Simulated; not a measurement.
A free-standing chair-type functionalised monolayer of SiGeFF, relaxed with r2SCAN. In-plane lattice: a = 4.040 Å, b = 4.040 Å, γ = 120.0°; thickness between the outer nuclei 4.01 Å. Si is surrounded by 1 F at 1.61 Å and 3 Ge at 2.42 Å; Ge is surrounded by 1 F at 1.74 Å and 3 Si at 2.42 Å; F is surrounded by 1 Si at 1.61 Å; F is surrounded by 1 Ge at 1.74 Å.

The axes x, y and z are those of this cell:
```
Si Ge F
1.0
     4.03961    0.00000    0.00000
    -2.01980    3.49840    0.00000
     0.00000    0.00000   31.50440
Si Ge F
1 1 2
Direct
  0.33333 0.66667 0.32806
  0.66667 0.33333 0.30728
  0.33333 0.66667 0.37918
  0.66667 0.33333 0.25197
```
The sheet repeats along a and b alone.

Unstrained: PBE gives a direct gap of 0.682 eV at Γ. The r2SCAN gap is direct at Γ: 0.907 eV. With HSE06 the gap is 1.508 eV and direct, at Γ. Meshes: PBE 12×12×1, r2SCAN 12×12×1, HSE06 6×6×1. Strains are changes of length per length. After each strain the atoms were relaxed again with r2SCAN within the symmetry that the strain leaves, so tilts or polar shifts that break it weren't tested; points keep the names that they have in the unstrained zone. Note: simulated data, non-magnetic, for a generated structure that need not be the stable one.

(1) Estimate what in-plane biaxial -1.0 % does to the gap.

(2) Estimate what in-plane biaxial +2.5 % does to the gap.

(3) Apply in-plane biaxial -3.0 %. How far does the gap move, against the unstrained cell?

(4) Apply uniaxial -3.0 % along x, other directions held. How far does the gap move, against the unstrained cell?

(5) Order the strained cells by their HSE06 gap, smallest first.
A. in-plane biaxial -3.0 %
B. in-plane biaxial +2.5 %
C. uniaxial -3.0 % along x, other directions held
D. in-plane biaxial -1.0 %

## Answers

(1) PBE: the gap goes from 0.682 to 0.698 eV (+0.016 eV). r2SCAN: the gap goes from 0.907 to 0.924 eV (+0.017 eV). HSE06: the gap goes from 1.508 to 1.540 eV (+0.032 eV). The r2SCAN energy rises by 1.4 meV an atom.

(2) PBE: the gap goes from 0.682 to 0.546 eV (-0.136 eV). r2SCAN: the gap goes from 0.907 to 0.766 eV (-0.141 eV). HSE06: the gap goes from 1.508 to 1.320 eV (-0.188 eV). The r2SCAN energy rises by 7.7 meV an atom.

(3) PBE: the gap goes from 0.682 to 0.652 eV (-0.030 eV). r2SCAN: the gap goes from 0.907 to 0.881 eV (-0.026 eV). HSE06: the gap goes from 1.508 to 1.524 eV (+0.016 eV). The r2SCAN energy rises by 13.3 meV an atom.

(4) PBE: the gap goes from 0.682 to 0.574 eV (-0.108 eV). r2SCAN: the gap goes from 0.907 to 0.792 eV (-0.115 eV). HSE06: the gap goes from 1.508 to 1.415 eV (-0.093 eV). The r2SCAN energy rises by 5.4 meV an atom.

(5) B (1.32 eV), C (1.42 eV), A (1.52 eV), D (1.54 eV).

The runs are scalar-relativistic, without spin-orbit coupling.

The meshes of the hybrids are coarse, so their gaps aren't converged to the digits shown.

For some runs the program warns that the potential is rough where the density is thin, which bears on empty states near the vacuum.

Wall times with 4 atoms in the input: PBE single point (5 runs), 5.4 to 12 s each; r2SCAN single point (5 runs), 14 to 30 s each; HSE06 single point (5 runs), 2.3 to 5.8 min each. They ran on 4 threads of Arm Neoverse V2. Launch command: `dft run input.yaml --threads 4 --pin off --max-ram 5529MiB --backend cpu --events-out ev --progress --plain --runs-dir out`. Each time covers all that its run computed. The hosts were shared, and the program was a development build.
